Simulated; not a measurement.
# Which arrangement of a defect in cubic perovskite LaGaO3 is lowest?

Calculated with an electronic-structure code (density functional theory, PAW, plane waves); no spin–orbit coupling unless a column names it. Supercell La8Zr2Ga6O24, charge 0, a = 7.729 Å, b = 7.729 Å, c = 7.729 Å, α = 90.00°, β = 90.00°, γ = 90.00°, the single k point (¼, ¼, ¼). All starts hold the same atoms, so total energies compare directly. Each was relaxed with PBEsol in a fixed cell; other functionals are single points on PBEsol atoms.

Starts (places in fractions of the cell):
- start 1: Zr started on a Ga site and Zr started on a Ga site, 3.86 Å apart at the start at (0.250, 0.250, 0.250; 0.250, 0.250, 0.750)
- start 2: Zr started on a Ga site and Zr started on a Ga site, 5.47 Å apart at the start at (0.250, 0.250, 0.250; 0.250, 0.750, 0.750)
- start 3: Zr started on a Ga site and Zr started on a Ga site, 6.69 Å apart at the start at (0.250, 0.250, 0.250; 0.750, 0.750, 0.750)

Problem. Which start is likely to end lowest, and by about how much?

Solution. PBEsol: start 1, by 0.14 eV over the next; r²SCAN: start 2, by 0.04 eV over the next.

| start | PBEsol energy above the lowest (eV) | r²SCAN energy above the lowest (eV) | moment (μB, PBEsol) | nearest atoms at the end (Å) |
| --- | --- | --- | --- | --- |
| start 1 | 0.00 | 0.04 | 0.0 | O 2.02, O 2.02, O 2.07, O 2.07 |
| start 2 | 0.14 | 0.00 | 2.0 | O 2.07, O 2.07, O 2.08, O 2.08 |
| start 3 | 0.50 | 0.42 | 2.0 | O 2.05, O 2.05, O 2.06, O 2.06 |

The functionals disagree on the lowest. The two lowest structures lie within 0.04 eV by r²SCAN, inside the errors of such a cell. By r²SCAN, against the pair started farthest apart (start 3), the nearest (start 1) lies 0.38 eV lower, and the lowest (start 2) binds by 0.42 eV; the far pair isn't yet free of its partner and images. The ends differ in spin, and semilocal functionals are unreliable for the order of spin states.

Nearest atoms count from the first placed atom, else from the first vacant site. Each end is a point of small forces, not tested as a minimum, and a lower structure may exist that no start reached. The ideal cubic host may itself distort, and open points of one kind can be equal by symmetry.

Wall-clock times with 40 atoms in the input: r2SCAN single point (3 runs), 49 s to 2.2 min each; PBEsol relaxation (3 runs), 2.1 to 4.5 min each. They ran on 7 threads of Arm Neoverse V2. Launch command: `dft run in.yaml --threads 7 --pin off --max-ram 13300MiB --runs-dir r --events-out ev --progress --plain`. The times give a sense of scale, and aren't a controlled comparison. The machines were shared, and the program was a development build.
